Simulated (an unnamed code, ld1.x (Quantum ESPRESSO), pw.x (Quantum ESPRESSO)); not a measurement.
# Equation-of-state test of one ultrasoft potential (copper)

- Element: Cu
- Generator: ld1.x (Quantum ESPRESSO) 7.5
- Type: ultrasoft
- Functional: PBE
- Relativity: scalar-relativistic
- Frozen core: [Ar]
- Valence charge: 11
- Reference configuration: 3d10 4s0.5 4p0.5
- Partial waves: 4s (bound): rcut 1.80, rcutus 2.40 bohr; 4s channel at 1.5 Ry: rcut 1.80, rcutus 2.40 bohr; 4p (bound): rcut 3.40, rcutus 3.55 bohr; 4p channel at 2.65 Ry: rcut 3.40, rcutus 3.55 bohr; 3d (bound): rcut 1.15, rcutus 1.45 bohr; 3d channel at 1.85 Ry: rcut 1.15, rcutus 1.45 bohr; 4f channel at 0.05 Ry: rcut 2.70, rcutus 2.90 bohr
- Local potential: all-electron potential smoothed inside 3.20 bohr (lloc = -1)
- Core correction: none
- Augmentation charge: PSQ, inside the norm-conserving radii

Crystal test: sc Cu in pw.x 7.5, no spin, 14³ k-points, Fermi–Dirac smearing 0.01 Ry, cutoffs 110/880 Ry. The reference is all-electron LAPW (unnamed code) with the same functional, mesh and smearing; V0 and B0 come from Birch–Murnaghan fits to the pressures at five volumes. Errors are pseudo minus all-electron; Δ is the rms difference of the E(V) curves that follow from these fits, minima aligned, over ±6 % about the mean V0. Mesh and smearing are coarse, so the numbers serve the comparison and aren't converged zero-temperature values; the lattice is a test structure that the element need not adopt.

```tsv
V (Å³/atom)	P all-electron (GPa)	P pseudo (GPa)
13.289	5.56	16.25
13.638	2.40	13.07
13.988	-0.32	10.17
14.338	-2.66	7.42
14.687	-4.67	4.71
```

All-electron: a0 = 2.407 Å (V0 = 13.94 Å³/atom), B0 = 102.4 GPa.

Pseudopotential: mean pressure error (GPa): +10.26. The pressure does not cross zero within the volumes sampled, so no fit is given. The largest radius (3.55 bohr) exceeds half the bond length (2.28 bohr), so the spheres overlap, which is one possible source of error among others. This is a poor potential for the solid. The atomic tests give no hint of an error of this size, and its cause was not traced.

**Question.** At the middle volume, how do free energy and pressure move when the wave cutoff is lowered (ecutrho held at 880 Ry)?

**Answer.**

| cutoff (Ry) | shift of F (meV/atom) | shift of P (GPa) |
| --- | --- | --- |
| 50 | +183.4 | -7.91 |
| 66 | +60.6 | -1.75 |
| 88 | +3.6 | +0.18 |

The run at the middle volume (120 k-points, 22 iterations) took about 60 s on one core of a shared host (Neoverse-V2, 96 threads, 742 GiB, load 30).
